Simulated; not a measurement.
# NaFeO2-type KYbS2

Computed with an electronic-structure code (plane waves, PAW, 420 eV cutoff): PBE+U (U_eff = 6 eV on Yb 4f), scalar-relativistic, collinear spin, 6×6×6 k-mesh, Gaussian smearing of 0.05 eV; PAW files: the program's generated set soft_2.

```
K Yb S
1.0
     2.01075    1.16091    7.28831
    -2.01075    1.16091    7.28831
     0.00000   -2.32181    7.28831
K Yb S
1 1 2
Direct
  0.50000 0.50000 0.50000
  0.00000 0.00000 0.00000
  0.26747 0.26747 0.26747
  0.73253 0.73253 0.73253
```

The start was a prototype's sites filled with these elements; the Crystallography Open Database holds the compound in this structure.

Starting moments: Yb 1.0 μB on each such atom, all parallel.

The open shells were started in several ways at this geometry:
- carried from the relaxation
- from atoms, symmetry kept, no search for lower states
- from atoms, default search
- from atoms, wider search

(1) Do they end in different states?

Answer:

(1) No. All 4 end within 0.5 meV/atom, with a gap of 0.11 eV (close to the smearing width), spin moments Yb 0.87 μB and occupations Yb2 up: 1.00 1.00 1.00 1.00 1.00 1.00 1.00; Yb2 down: 0.14 1.00 1.00 1.00 1.00 1.00 1.00.

Open d and f shells can converge to several self-consistent states; this is the one that the run reached. Scalar-relativistic only: spin–orbit splittings of the heavy atoms' levels are missing. Site moments are of spin, integrated over atomic spheres. A gap on the mesh alone may be smaller, or close, between its points. The k-mesh is coarse, so small energy differences aren't converged.

Run times: 5 of the runs behind this (inputs of 4 atoms) needed 5.5 to 82 s of wall time each (median 34 s), on 2 threads of Intel Xeon Platinum 8488C (Sapphire Rapids). Launch command: `dft run input.yaml --threads 2 --pin off --max-ram 2662MiB --backend cpu --events-out ev --progress --plain --runs-dir out`. The hosts were shared, and the program was a development build.
